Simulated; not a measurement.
The computed numbers are results of PBE, scalar-relativistic (collinear spin) in a plane-wave PAW code at 420 eV, Γ-centred 12×12×10 mesh, 0.05 eV Gaussian smearing; PAW files: the program's generated set soft_2.

The calculation on XB2, where X is one element, gave:

```yaml
Space_group: P6/mmm (No. 191)
Conventional_cell: a = 3.295 Å, b = 3.295 Å, c = 3.951 Å, α = 90.00°, β = 90.00°, γ = 120.00°
Volume: 12.38 Å³/atom
Band_gap: zero (metallic)
Density_of_states_at_the_Fermi_level: 0.52 states/(eV·atom)
Magnetic_state: ferromagnetic
Site_spin_moments: X 6.98 μB
Spin_moment_of_the_cell: 7.23 μB
Bader_charges: X 1.37; B -0.68 e
f_electrons_orthogonalised_atomic_orbitals: X 7.08
Formation_energy_from_the_elements_0_K_uncorrected: -0.48 eV/atom
Bulk_modulus_Birch–Murnaghan: 145 GPa
```

Sites: X on 1a, B on 2d.

**Question.** Which element is X?
A. Gd
B. Sm
C. Tb
D. Eu

**Answer.** A. X is Gd, so the compound is GdB2.

The compound is reported in the structure type of the start.

Without a U the 4f levels of Gd lie too near the Fermi level, so their share of the states there, and what hangs on it, is overstated. These numbers lack spin–orbit coupling. The run wasn't fully tested for a lower electronic state. Site moments are of spin, integrated over atomic spheres.

Timing: 8 of the runs behind this (inputs of 3 atoms) took 12 to 30 s of wall time each (median 17 s), on 2 threads of Intel Xeon Platinum 8259CL (Skylake/Cascade Lake). Launch command: `dft run input.yaml --threads 2 --pin off --max-ram 3072MiB --backend cpu --events-out ev --progress --plain --runs-dir out`. The hosts were shared, and the program was a development build.
